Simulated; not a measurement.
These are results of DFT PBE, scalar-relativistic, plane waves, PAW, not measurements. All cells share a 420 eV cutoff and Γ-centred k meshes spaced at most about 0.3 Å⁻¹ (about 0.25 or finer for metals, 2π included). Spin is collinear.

Each guess is relaxed in cell and atoms at zero pressure, on a coarse mesh first where it starts far from rest and then on a converged one. The steps can't lower the symmetry of the start, but it can rise. Energies are static (0 K, no zero-point motion).

Two unrelaxed guesses for Al₃CrB:

Guess 1. (collinear spin from parallel moments)

```xyz
5
Lattice="3.9992 0.0000 0.0000 0.0000 3.9992 0.0000 0.0000 0.0000 3.9992" Properties=species:S:1:pos:R:3 pbc="T T T"
Al    1.9996    0.0000    1.9996
Al    0.0000    1.9996    1.9996
Al    1.9996    1.9996    0.0000
Cr    1.9996    1.9996    1.9996
B     0.0000    0.0000    0.0000
```

Guess 2. (collinear spin from parallel moments)

```xyz
5
Lattice="4.1098 0.0000 0.0000 0.0000 4.1098 0.0000 0.0000 0.0000 4.1098" Properties=species:S:1:pos:R:3 pbc="T T T"
Al    0.0000    2.0549    2.0549
Al    2.0549    0.0000    2.0549
Al    2.0549    2.0549    0.0000
Cr    0.0000    0.0000    0.0000
B     2.0549    2.0549    2.0549
```

Question: Do they relax into the same structure? If not, which is lower?

Answer: No. Guess 2 ends lower, by 0.90 eV/atom. Guess 1: Pm-3m at 12.8 Å³/atom → Pm-3m (antiperovskite type) at 20.3 Å³/atom; Guess 2: Pm-3m at 13.9 Å³/atom → Pm-3m (antiperovskite type) at 14.8 Å³/atom. Counting Al or Cr atoms around B (for each partner element, those within 1.25 times its shortest distance or 1.15 times the sum of covalent radii, where it is the nearest in units of that sum or under 1.3; the shortest distance is added where it is long for a bond), the end of guess 1 has B 12 from 3.3 Å and the end of guess 2 has B 6. End of guess 1. Conventional cell: a = 4.662 Å. Al is surrounded by 2 Cr at 2.33 Å, 4 B at 3.30 Å and 8 Al at 3.30 Å; around Cr lie 6 Al at 2.33 Å; B is surrounded by 12 Al at 3.30 Å (long contacts). End of guess 2. Conventional cell: a = 4.194 Å. Al has 2 B at 2.10 Å, 4 Cr at 2.97 Å and 8 Al at 2.97 Å; around Cr lie 12 Al at 2.97 Å; around B lie 6 Al at 2.10 Å.

Ends held by symmetry can be saddle points. Neither end is the lowest form computed: that has space group C2 (No. 5) and lies 0.42 eV/atom below the better end. Even the lowest of the cells shown lies +0.47 eV/atom against the elements. Another magnetic order may lie lower. Some candidate types were left out of the draw beforehand, so a known form may be missing.
